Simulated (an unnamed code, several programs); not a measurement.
Sn₃GeTe₄ as one 8-atom ordering (Pm-3m) on the rocksalt lattice, relaxed with r2SCAN in the unnamed code (plane waves, PAW): it is cubic, Pm-3m (No. 221); a = 6.270 Å in the conventional setting, 30.81 Å³ an atom. Ge is surrounded by 6 Te at 3.13 Å; Te is surrounded by 6 Sn at 3.13 Å; Sn is surrounded by 6 Te at 3.13 Å; Te is surrounded by 4 Sn at 3.13 Å and 2 Ge at 3.13 Å. The cell was then scaled with its shape and fractional coordinates held. Note: simulated data, non-magnetic, for a generated structure that need not be the stable one.

```csv
V (Å³/atom),E (meV/atom)
28.961,17.98
29.886,4.18
30.810,0.00
32.659,14.71
```

(1) Pass a cubic E = c₀ + c₁u + c₂u² + c₃u³, with u = V − 30.579 Å³, through these points.

(2) Where is the minimum, and what bulk modulus follows?

(3) Predict the energy and the pressure at the withheld volume, 31.734 Å³.

Results:

(1) c₀ = 0.22, c₁ = -2.105, c₂ = 4.991, c₃ = -0.3033 (meV and Å³).

(2) dE/du = 0 at u = +0.215, so V₀ = 30.79 Å³. B = V₀ d²E/dV² = 30.79 × (2c₂ + 6c₃u) = 30.79 × 9.591 = 295 meV/Å³, and 1 meV/Å³ is 0.16022 GPa: 47 GPa. A third-order Birch-Murnaghan fit to all five points gives 30.80 Å³ and 47 GPa.

(3) With u = +1.155: E ≈ 3.98 meV and P = −dE/dV ≈ -1.32 GPa. The run gives 3.94 meV and, from its stress, -1.31 GPa.

Time and hardware: 5 of the runs behind this (r2SCAN single point; inputs of 8 atoms) needed 11 to 12 s of wall time each (median 12 s), on 2 threads of Arm Neoverse V1. Launch command: `dft run input.yaml --threads 2 --pin off --max-ram 3686MiB --backend cpu --events-out ev --progress --plain --runs-dir out`. The hosts were shared, so the times are rough. The unnamed code was a development build.
